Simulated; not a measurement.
# CuS (zincblende): equation of state

How stiff is CuS (zincblende)? Energies and pressures are computed at volumes on both sides of the relaxed cell and fitted. This structure was made by substitution into a known type, so it needn't be the compound's stable form.

Computed with an electronic-structure code (DFT r²SCAN, scalar-relativistic, plane waves, PAW, unless a step's input says otherwise).

2 further runs of the same task are left out: 1 that didn't finish, 1 set aside as unsound or not needed. Runs told in other sessions of the task aren't counted.

**1. Starting point**

It takes space group F-43m (No. 216, cubic). The conventional cell has a = 5.165 Å, b = 5.165 Å, c = 5.165 Å, α = 90.00°, β = 90.00°, γ = 90.00°. Cu (site symmetry -43m) is surrounded by 4 S at 2.24 Å. S (site symmetry -43m) has 4 Cu at 2.24 Å in its first shell of neighbours.

Structure file:

```cif
data_structure
_symmetry_space_group_name_H-M 'P 1'
_symmetry_Int_Tables_number 1
_cell_length_a 3.6519
_cell_length_b 3.6519
_cell_length_c 3.6519
_cell_angle_alpha 60.000
_cell_angle_beta 60.000
_cell_angle_gamma 60.000
_cell_volume 34.44
loop_
_atom_site_label
_atom_site_type_symbol
_atom_site_fract_x
_atom_site_fract_y
_atom_site_fract_z
_atom_site_occupancy
Cu1 Cu 0.00000 0.00000 0.00000 1
S1 S 0.25000 0.25000 0.25000 1
```

This cell comes from an earlier session at r²SCAN: 17.220 Å³/atom at 0.00 GPa, on a 12×12×12 mesh.

Volume factors to run: 0.980, 1.020, 0.960, 1.040, 1.070.

**2. Volume × 0.980**

The input, input.yaml:

```yaml
crystal:
  lattice:
    - [0.0, 2.5649774024, 2.5649774024]
    - [2.5649774024, 0.0, 2.5649774024]
    - [2.5649774024, 2.5649774024, 0.0]
  atoms:
    - { symbol: Cu, position: [0.0, 0.0, 0.0], spin: 0.05 }
    - { symbol: S, position: [0.25, 0.25, 0.25] }
basis:
  ecutwfc: 500
  ecutrho_ratio: 4
kpoints:
  mp_grid: { grid: [12, 12, 12] }
hamiltonian:
  xc: r2scan
scf:
  occupations: { method: gaussian, width: 0.05 }
output:
  forces: true
  stress: true
  eigenvalues: true
  populations: true
magnetization:
  spin_polarized: true
```

The run is started by

```
$ dft run input.yaml --threads 2 --pin off --max-ram 2662MiB --backend cpu --events-out ev --progress --plain --runs-dir out
```

Log (excerpt; [...] marks lines left out):

```text
Warning: RAYON_NUM_THREADS=2 ignored (pool sized by the plan → 2); use --threads N
[...]
Pseudopotentials: kind: paw
Pseudopotential: Cu, paw, valence charge 19, recommended cutoff 500 eV (meta_gga), Cu.paw
Pseudopotential: S, paw, valence charge 6, recommended cutoff 500 eV (meta_gga), S.paw
Functional definition: r2SCAN
[...]
Crystal: 2 atoms, lattice volume = 33.751 Å³
Basis set: ecut = 500 eV, 869 PW (Γ), exchange–correlation on 108×108×108 points (64 copies of the dense FFT grid, shifted against one another)
Bands: 17, of which v1, the nominal top of the filled ones, is band 13 counted from 1 (12 counted from 0)
Symmetry: 24 space group operations
Space group: F-43m (ITA 216), of the structure as read, at distance tolerance 3.2e-5 Å
Magnetic group: BNS 216.74 (UNI 1576), of the structure as read, at distance tolerance 3.2e-5 Å
k-points: 72 of 1728 (time reversal used)
[...]
Starting moments: Σ|m| = 0.05 μB on 1 of 2 sites
[...]
SCF iter   1: F=—  HF=-7538.896628 eV  |F-HF|=—  |Δ(HF+E_count)|=         —  Δρ=9.06e-2 (↑9.06e-2 ↓8.89e-2)  dr2=8.50e0  dr2_τ=1.82e-2  dr2_m=2.63e-4  M=0.040 μB ∫|m|=0.041 μB  β_m=0.30  ethr=3.10e-3  ⟨swp⟩=5.2  Hψ=12457  notcnv=0
[...]
spin=Collinear: Kerker preconditioning applied to the charge; magnetization (m = ρ↑ − ρ↓) channel mixes plain (no charge-response kernel on spin).
[...]
spin-set hold released at iteration 7 (site moments contracting): the magnetisation degrees of freedom join the quasi-Newton model from the next iteration; the mixer history was flushed
[...]
WARN: the starting moments were not kept: the SCF closed with an absolute magnetisation of 1.9e-5 μB, where they sum to 0.05 μB in size (1 site). That is at most 0.1 of that sum. Measured as dr2_m measures the in/out step, that magnetisation stands 4.9e-10 eV from none, at or under the [...]
this state was not tested for a lower state beside it, because the mixer in use, unlike msr1, does not test its closes by its own steps (another_mixer; see scf.mixing.algorithm and scf.lower_state_search)
SCF converged after 18 iterations
Magnetization: -0.0000 μB (12.5000 up, 12.5000 down)
Absolute magnetization: 0.0000 μB (∫|ρ↑−ρ↓|, with the PAW one-centre terms)
Spin contamination: 0.0000 ħ² per cell (⟨S²⟩ above its minimum at these occupations)
Per-site moments (μB) at R_I (Å): [(-1.242445106237082e-5, 0.916300931127211), (-3.86028595531619e-6, 0.916300931127211)]
Free energy (F): -7537.608877 eV
[...]
E sigma→0 (E₀):  -7537.608006 eV
Entropy (-TS):   -0.001741 eV (-0.871 meV/atom)
Fermi energy:    8.577407 eV
[...]
--- Forces (eV/Å), atoms counted from 1 ---
  atom   1  Cu    -0.00000000    -0.00000000    -0.00000000
  atom   2  S     -0.00000000     0.00000000    -0.00000000
[...]
--- Stress (GPa, compression-positive) ---
        1.979411       0.000000       0.000000
        0.000000       1.979411       0.000000
        0.000000       0.000000       1.979411
  P = ⅓ Tr σ = 1.9794 GPa (19.794 kbar)
--- Band table (eV; the first three rows and the last of 144) ---
  k-point 0 ↑: bands = ["-107.8609", "-63.6773", "-63.6773", "-63.6773", "-6.1196", "4.0395", "4.0395", "4.0395", "5.7731", "5.7731", "9.9281", "9.9281", "9.9281", "12.7450", "16.1986", "16.1986", "16.1986"]
[...]
--- Löwdin populations: 2 sites ---
  site symbol       q [e]    m [muB]
     0     Cu     18.1936    -0.0000
     1      S      6.6170    -0.0000
  spilling = 0.007576 (of n_electrons = 25.000000)
```

Wall time 18 s (2 threads of Arm Neoverse V2, shared host); peak memory 0.47 GiB.

In short: volume 16.875 Å³/atom, pressure 1.98 GPa, a metal on this mesh, no moment left.

**3. At 1.020 of the relaxed volume**

Edit input.yaml of step 2 so:

```diff
@@ -2,5 +2,5 @@
   lattice:
-    - [0.0, 2.5649774024, 2.5649774024]
-    - [2.5649774024, 0.0, 2.5649774024]
-    - [2.5649774024, 2.5649774024, 0.0]
+    - [0.0, 2.5994107381, 2.5994107381]
+    - [2.5994107381, 0.0, 2.5994107381]
+    - [2.5994107381, 2.5994107381, 0.0]
   atoms:
```

The run is started by

```
$ dft run input.yaml --threads 2 --pin off --max-ram 2662MiB --backend cpu --events-out ev --progress --plain --runs-dir out
```

Log (excerpt; [...] marks lines left out):

```text
Warning: RAYON_NUM_THREADS=2 ignored (pool sized by the plan → 2); use --threads N
[...]
[... 4 set-up lines as earlier in the session ...]
[...]
Crystal: 2 atoms, lattice volume = 35.128 Å³
Basis set: ecut = 500 eV, 893 PW (Γ), exchange–correlation on 108×108×108 points (64 copies of the dense FFT grid, shifted against one another)
Bands: 17, of which v1, the nominal top of the filled ones, is band 13 counted from 1 (12 counted from 0)
[... 1 set-up line as earlier in the session ...]
Space group: F-43m (ITA 216), of the structure as read, at distance tolerance 3.3e-5 Å
Magnetic group: BNS 216.74 (UNI 1576), of the structure as read, at distance tolerance 3.3e-5 Å
k-points: 72 of 1728 (time reversal used)
[...]
Starting moments: Σ|m| = 0.05 μB on 1 of 2 sites
[...]
WARN: the starting moments were not kept: the SCF closed with an absolute magnetisation of 1.9e-5 μB, where they sum to 0.05 μB in size (1 site). That is at most 0.1 of that sum. Measured as dr2_m measures the in/out step, that magnetisation stands 5.4e-10 eV from none, at or under the [...]
Spin contamination: 0.0000 ħ² per cell (⟨S²⟩ above its minimum at these occupations)
Per-site moments (μB) at R_I (Å): [(-1.2531440717647819e-5, 0.9286017403016715), (-4.167978393308106e-6, 0.9286017403016715)]
Free energy (F): -7537.609194 eV
[...]
E sigma→0 (E₀):  -7537.608294 eV
Entropy (-TS):   -0.001801 eV (-0.901 meV/atom)
Fermi energy:    7.971043 eV
[...]
--- Forces (eV/Å), atoms counted from 1 ---
  atom   1  Cu    -0.00000000    -0.00000000    -0.00000000
  atom   2  S     -0.00000000     0.00000000     0.00000000
[...]
--- Stress (GPa, compression-positive) ---
       -1.764627      -0.000000       0.000000
        0.000000      -1.764627       0.000000
        0.000000       0.000000      -1.764627
  P = ⅓ Tr σ = -1.7646 GPa (-17.646 kbar)
--- Band table (eV; the first three rows and the last of 144) ---
  k-point 0 ↑: bands = ["-108.3299", "-64.1472", "-64.1472", "-64.1472", "-6.4500", "3.6532", "3.6532", "3.6532", "5.3187", "5.3187", "9.2375", "9.2375", "9.2375", "11.9184", "15.6001", "15.6001", "15.6001"]
[...]
--- Löwdin populations: 2 sites ---
  site symbol       q [e]    m [muB]
     0     Cu     18.1953    -0.0000
     1      S      6.6229    -0.0000
  spilling = 0.007272 (of n_electrons = 25.000000)
```

It took 19 s on 2 threads of Arm Neoverse V2, shared host; peak memory 0.47 GiB.

Read off: volume 17.564 Å³/atom, pressure -1.76 GPa, a metal on this mesh, no moment left.

**4. Scaling the volume by 0.960**

Edit input.yaml of step 3 so:

```diff
@@ -2,5 +2,5 @@
   lattice:
-    - [0.0, 2.5994107381, 2.5994107381]
-    - [2.5994107381, 0.0, 2.5994107381]
-    - [2.5994107381, 2.5994107381, 0.0]
+    - [0.0, 2.5474085126, 2.5474085126]
+    - [2.5474085126, 0.0, 2.5474085126]
+    - [2.5474085126, 2.5474085126, 0.0]
   atoms:
```

The run is started by

```
$ dft run input.yaml --threads 2 --pin off --max-ram 2662MiB --backend cpu --events-out ev --progress --plain --runs-dir out
```

Log (excerpt; [...] marks lines left out):

```text
Warning: RAYON_NUM_THREADS=2 ignored (pool sized by the plan → 2); use --threads N
[...]
[... 4 set-up lines as earlier in the session ...]
[...]
Crystal: 2 atoms, lattice volume = 33.062 Å³
Basis set: ecut = 500 eV, 869 PW (Γ), exchange–correlation on 108×108×108 points (64 copies of the dense FFT grid, shifted against one another)
Bands: 17, of which v1, the nominal top of the filled ones, is band 13 counted from 1 (12 counted from 0)
[... 2 set-up lines as earlier in the session ...]
Magnetic group: BNS 216.74 (UNI 1576), of the structure as read, at distance tolerance 3.2e-5 Å
k-points: 72 of 1728 (time reversal used)
[...]
Starting moments: Σ|m| = 0.05 μB on 1 of 2 sites
[...]
WARN: the starting moments were not kept: the SCF closed with an absolute magnetisation of 1.8e-5 μB, where they sum to 0.05 μB in size (1 site). That is at most 0.1 of that sum. Measured as dr2_m measures the in/out step, that magnetisation stands 3.7e-10 eV from none, at or under the [...]
Spin contamination: 0.0000 ħ² per cell (⟨S²⟩ above its minimum at these occupations)
Per-site moments (μB) at R_I (Å): [(-1.021253260037169e-5, 0.9100247003629368), (-5.0317200274674465e-6, 0.9100247003629368)]
Free energy (F): -7537.595699 eV
[...]
E sigma→0 (E₀):  -7537.594844 eV
Entropy (-TS):   -0.001711 eV (-0.855 meV/atom)
Fermi energy:    8.899346 eV
[...]
--- Forces (eV/Å), atoms counted from 1 ---
  atom   1  Cu    -0.00000000     0.00000000    -0.00000000
  atom   2  S     -0.00000000     0.00000000     0.00000000
[...]
--- Stress (GPa, compression-positive) ---
        4.192344       0.000000       0.000000
       -0.000000       4.192344       0.000000
        0.000000       0.000000       4.192344
  P = ⅓ Tr σ = 4.1923 GPa (41.923 kbar)
--- Band table (eV; the first three rows and the last of 144) ---
  k-point 0 ↑: bands = ["-107.6132", "-63.4294", "-63.4294", "-63.4294", "-5.9449", "4.2439", "4.2439", "4.2439", "6.0124", "6.0124", "10.2952", "10.2952", "10.2952", "13.1842", "16.5156", "16.5156", "16.5156"]
[...]
--- Löwdin populations: 2 sites ---
  site symbol       q [e]    m [muB]
     0     Cu     18.1926    -0.0000
     1      S      6.6139    -0.0000
  spilling = 0.007739 (of n_electrons = 25.000000)
```

Run time: 18 s. Hardware: 2 threads of Arm Neoverse V2, shared host; peak memory 0.47 GiB.

Result: volume 16.531 Å³/atom, pressure 4.19 GPa, metallic, no moment left.

**5. Volume × 1.040**

Edit input.yaml of step 4 so:

```diff
@@ -2,5 +2,5 @@
   lattice:
-    - [0.0, 2.5474085126, 2.5474085126]
-    - [2.5474085126, 0.0, 2.5474085126]
-    - [2.5474085126, 2.5474085126, 0.0]
+    - [0.0, 2.6162905015, 2.6162905015]
+    - [2.6162905015, 0.0, 2.6162905015]
+    - [2.6162905015, 2.6162905015, 0.0]
   atoms:
@@ -22,2 +22,6 @@
   populations: true
+  write_density: true
+  write_potential: true
+  elf: true
+  volumetric_format: npy
 magnetization:
```

The run is started by

```
$ dft run input.yaml --threads 2 --pin off --max-ram 2662MiB --backend cpu --events-out ev --progress --plain --runs-dir out
```

Log (excerpt; [...] marks lines left out):

```text
Warning: RAYON_NUM_THREADS=2 ignored (pool sized by the plan → 2); use --threads N
[...]
[... 4 set-up lines as earlier in the session ...]
[...]
Crystal: 2 atoms, lattice volume = 35.817 Å³
Basis set: ecut = 500 eV, 941 PW (Γ), exchange–correlation on 108×108×108 points (64 copies of the dense FFT grid, shifted against one another)
Bands: 17, of which v1, the nominal top of the filled ones, is band 13 counted from 1 (12 counted from 0)
[... 2 set-up lines as earlier in the session ...]
Magnetic group: BNS 216.74 (UNI 1576), of the structure as read, at distance tolerance 3.3e-5 Å
k-points: 72 of 1728 (time reversal used)
[...]
Starting moments: Σ|m| = 0.05 μB on 1 of 2 sites
[...]
WARN: the starting moments were not kept: the SCF closed with an absolute magnetisation of 2.4e-5 μB, where they sum to 0.05 μB in size (1 site). That is at most 0.1 of that sum. Measured as dr2_m measures the in/out step, that magnetisation stands 8.5e-10 eV from none, at or under the [...]
Spin contamination: 0.0000 ħ² per cell (⟨S²⟩ above its minimum at these occupations)
Per-site moments (μB) at R_I (Å): [(-1.561200449557767e-5, 0.9346317906663082), (-5.824970768778781e-6, 0.9346317906663082)]
Free energy (F): -7537.598147 eV
[...]
E sigma→0 (E₀):  -7537.597230 eV
Entropy (-TS):   -0.001834 eV (-0.917 meV/atom)
Fermi energy:    7.685145 eV
[...]
--- Forces (eV/Å), atoms counted from 1 ---
  atom   1  Cu    -0.00000000    -0.00000000     0.00000000
  atom   2  S     -0.00000000     0.00000000    -0.00000000
[...]
--- Stress (GPa, compression-positive) ---
       -3.343474       0.000000      -0.000000
       -0.000000      -3.343474       0.000000
        0.000000       0.000000      -3.343474
  P = ⅓ Tr σ = -3.3435 GPa (-33.435 kbar)
--- Band table (eV; the first three rows and the last of 144) ---
  k-point 0 ↑: bands = ["-108.5523", "-64.3701", "-64.3701", "-64.3701", "-6.6064", "3.4704", "3.4704", "3.4704", "5.1027", "5.1027", "8.9125", "8.9125", "8.9125", "11.5291", "15.3172", "15.3172", "15.3172"]
[...]
--- Löwdin populations: 2 sites ---
  site symbol       q [e]    m [muB]
     0     Cu     18.1962    -0.0000
     1      S      6.6256    -0.0000
  spilling = 0.007131 (of n_electrons = 25.000000)
```

Wall time 21 s (2 threads of Arm Neoverse V2, shared host); peak memory 0.48 GiB.

Read off: volume 17.908 Å³/atom, pressure -3.34 GPa, metallic, no moment left.

Axes a, b and c in the maps are those of this run's conventional cell (a, b, c = 5.233, 5.233, 5.233 Å).

Density in a lattice plane of the grid's cell (edges 5.23 and 5.23 Å, at 0.000 of the third edge), which holds Cu.

Values in e/Å³, 12 rows by 12 columns:
```
14.28  3.94  0.43  0.15  0.08  0.04  0.03  0.04  0.08  0.15  0.43  3.95
 0.76  0.43  0.24  0.18  0.12  0.08  0.06  0.08  0.12  0.18  0.24  0.43
 0.14  0.15  0.18  0.20  0.18  0.15  0.14  0.15  0.18  0.20  0.18  0.15
 0.06  0.08  0.12  0.18  0.24  0.43  0.76  0.43  0.24  0.18  0.12  0.08
 0.03  0.04  0.08  0.15  0.43  3.94 14.28  3.95  0.43  0.15  0.08  0.04
 0.02  0.03  0.06  0.14  0.76 14.28 70.19 14.28  0.76  0.14  0.06  0.03
 0.03  0.04  0.08  0.15  0.43  3.95 14.28  3.94  0.43  0.15  0.08  0.04
 0.06  0.08  0.12  0.18  0.24  0.43  0.76  0.43  0.24  0.18  0.12  0.08
 0.14  0.15  0.18  0.20  0.18  0.15  0.14  0.15  0.18  0.20  0.18  0.15
 0.76  0.43  0.24  0.18  0.12  0.08  0.06  0.08  0.12  0.18  0.24  0.43
14.28  3.95  0.43  0.15  0.08  0.04  0.03  0.04  0.08  0.15  0.43  3.94
70.19 14.28  0.76  0.14  0.06  0.03  0.02  0.03  0.06  0.14  0.76 14.28
```
Columns run along the first of these edges and rows up along the second, over one cell in 12 and 12 even steps from the bottom left corner. Atoms in the plane (fractional): Cu at (0.00, 0.00), Cu at (0.50, 0.50).

ELF in the same plane.

Ten even steps from ' ' (0.01) to '@' (0.93):
```
%%**--::........                  ........::--**
----::....::::::....          ....::::::....::--
::......::--====--::..      ..::--====--::......
......::--==++++==--....  ....--==++++==--::....
....::--==++++++==--::......::--==++++++==--::..
  ....--==++++==--::..........::--==++++==--....
    ..::--====--::......::......::--====--::..  
      ....::::::....::------::....::::::....    
          ........::--**%%**--::........        
            ......::++%%@@%%++::......          
          ........::--**%%**--::........        
      ....::::::....::------::....::::::....    
    ..::--====--::......::......::--====--::..  
  ....--==++++==--::..........::--==++++==--....
....::--==++++++==--::......::--==++++++==--::..
......::--==++++==--....  ....--==++++==--::....
::......::--====--::..      ..::--====--::......
----::....::::::....          ....::::::....::--
%%**--::........                  ........::--**
@@%%++::......                      ......::++%%
```
Columns run along the first of these edges and rows up along the second, over one cell in 24 and 20 even steps from the bottom left corner. Atoms in the plane (fractional): Cu at (0.00, 0.00), Cu at (0.50, 0.50).

Both are smooth fields of the valence electrons: close to the nuclei they are not physical.

The highest ELF values outside the cores: 0.88 on the S–Cu line, 0.8 Å from S.

ELF in the plane through atom 1 (Cu) and two of its nearest S neighbours, 7.2 Å on a side, that atom in the middle and its first bond to the right.

Ten even steps from ' ' (0.01) to '@' (0.93):
```
@@@@%%++::    ..::----::....        ......::::::..
**==::......::++**######++--..        ............
....::::....++%%%%%%%%%%%%**::              ..    
::++##++::::**@@**::::**%%##==                    
--##@@**::::**@@**    ++%%##==..                  
..::--::..::**%%%%##%%@@%%**--      ..........    
..........::==##%%%%%%##++--......--++******==::  
........    ..--==--::..........==##%%%%%%%%##++::
              ......::--++--::::**%%##++==##%%##==
                ....--**@@**::..**@@**    ==%%##==
                ....::--++--::::**@@%%++++%%%%##==
++==--..        ..............::==##%%@@@@%%##==::
%%%%**==..        ..............::==++++==::......
##%%%%**--                        ........::--::..
..++%%##==..                        ....::**@@##::
--**%%##==..                        ....::++##++::
@@@@%%++::    ..::----::..          ......::::::..
**==::......::++**######++--..        ............
....::::....++%%%%%%%%%%%%**::              ..    
```
Atoms in the plane (Å from the middle): Cu (-3.0, 2.1), S (-0.8, 2.1), Cu (0.0, 0.0), S (2.3, 0.0), Cu (3.0, -2.1).

**6. Scaling the volume by 1.070**

Edit input.yaml of step 5 so:

```diff
@@ -2,5 +2,5 @@
   lattice:
-    - [0.0, 2.6162905015, 2.6162905015]
-    - [2.6162905015, 0.0, 2.6162905015]
-    - [2.6162905015, 2.6162905015, 0.0]
+    - [0.0, 2.6412090537, 2.6412090537]
+    - [2.6412090537, 0.0, 2.6412090537]
+    - [2.6412090537, 2.6412090537, 0.0]
   atoms:
@@ -22,6 +22,2 @@
   populations: true
-  write_density: true
-  write_potential: true
-  elf: true
-  volumetric_format: npy
 magnetization:
```

The run is started by

```
$ dft run input.yaml --threads 2 --pin off --max-ram 2662MiB --backend cpu --events-out ev --progress --plain --runs-dir out
```

Log (excerpt; [...] marks lines left out):

```text
Warning: RAYON_NUM_THREADS=2 ignored (pool sized by the plan → 2); use --threads N
[...]
[... 4 set-up lines as earlier in the session ...]
[...]
Crystal: 2 atoms, lattice volume = 36.850 Å³
Basis set: ecut = 500 eV, 941 PW (Γ), exchange–correlation on 120×120×120 points (64 copies of the dense FFT grid, shifted against one another)
Bands: 17, of which v1, the nominal top of the filled ones, is band 13 counted from 1 (12 counted from 0)
[... 2 set-up lines as earlier in the session ...]
Magnetic group: BNS 216.74 (UNI 1576), of the structure as read, at distance tolerance 3.3e-5 Å
k-points: 72 of 1728 (time reversal used)
[...]
Starting moments: Σ|m| = 0.05 μB on 1 of 2 sites
[...]
WARN: the starting moments were not kept: the SCF closed with an absolute magnetisation of 2.9e-5 μB, where they sum to 0.05 μB in size (1 site). That is at most 0.1 of that sum. Measured as dr2_m measures the in/out step, that magnetisation stands 1.0e-9 eV from none, at or under the [...]
Spin contamination: 0.0000 ħ² per cell (⟨S²⟩ above its minimum at these occupations)
Per-site moments (μB) at R_I (Å): [(-1.7115496249334395e-5, 0.9435335815989837), (-8.050169547644185e-6, 0.9435335815989837)]
Free energy (F): -7537.569776 eV
[...]
E sigma→0 (E₀):  -7537.568831 eV
Entropy (-TS):   -0.001890 eV (-0.945 meV/atom)
Fermi energy:    7.276061 eV
[...]
--- Forces (eV/Å), atoms counted from 1 ---
  atom   1  Cu     0.00000000    -0.00000000     0.00000000
  atom   2  S     -0.00000000     0.00000000    -0.00000000
[...]
--- Stress (GPa, compression-positive) ---
       -5.401217       0.000000      -0.000000
        0.000000      -5.401217       0.000000
       -0.000000       0.000000      -5.401217
  P = ⅓ Tr σ = -5.4012 GPa (-54.012 kbar)
--- Band table (eV; the first three rows and the last of 144) ---
  k-point 0 ↑: bands = ["-108.8719", "-64.6905", "-64.6905", "-64.6905", "-6.8310", "3.2082", "3.2082", "3.2082", "4.7919", "4.7919", "8.4480", "8.4480", "8.4480", "10.9730", "14.9117", "14.9117", "14.9117"]
[...]
--- Löwdin populations: 2 sites ---
  site symbol       q [e]    m [muB]
     0     Cu     18.1975    -0.0000
     1      S      6.6293    -0.0000
  spilling = 0.006931 (of n_electrons = 25.000000)
```

It took 19 s on 2 threads of Arm Neoverse V2, shared host; peak memory 0.51 GiB.

This gives: volume 18.425 Å³/atom, pressure -5.40 GPa, a metal on this mesh, no moment left.

**7. The fit**

Energies have the smearing extrapolated to zero and count from the lowest point.

```csv
volume (Å³/atom),energy (meV/atom),pressure (GPa),gap (eV)
16.531,8.66,4.19,metal
16.875,2.08,1.98,metal
17.220,0.00,0.00,metal
17.564,1.93,-1.76,metal
17.908,7.47,-3.34,metal
18.425,21.67,-5.40,metal
```

volume (Å³/atom), energy (meV/atom) and a bar:
```
    16.53        8.7 ############
    16.88        2.1 ###
    17.22        0.0 
    17.56        1.9 ###
    17.91        7.5 ##########
    18.43       21.7 ##############################
```

**8. Summary of results**

| quantity | value |
| --- | --- |
| V0 | 17.219 Å³/atom |
| B0 | 93 GPa |
| B0′ | 4.6 |
| scatter of the fit | 0.001 meV/atom |

What this shows: The fitted minimum lies at 17.22 Å³/atom, and the bulk modulus is 93 GPa. One per cent of compression takes about 0.93 GPa. These are values at 0 K without zero-point motion. A run loses the moments it was seeded with; other starts can end magnetic.
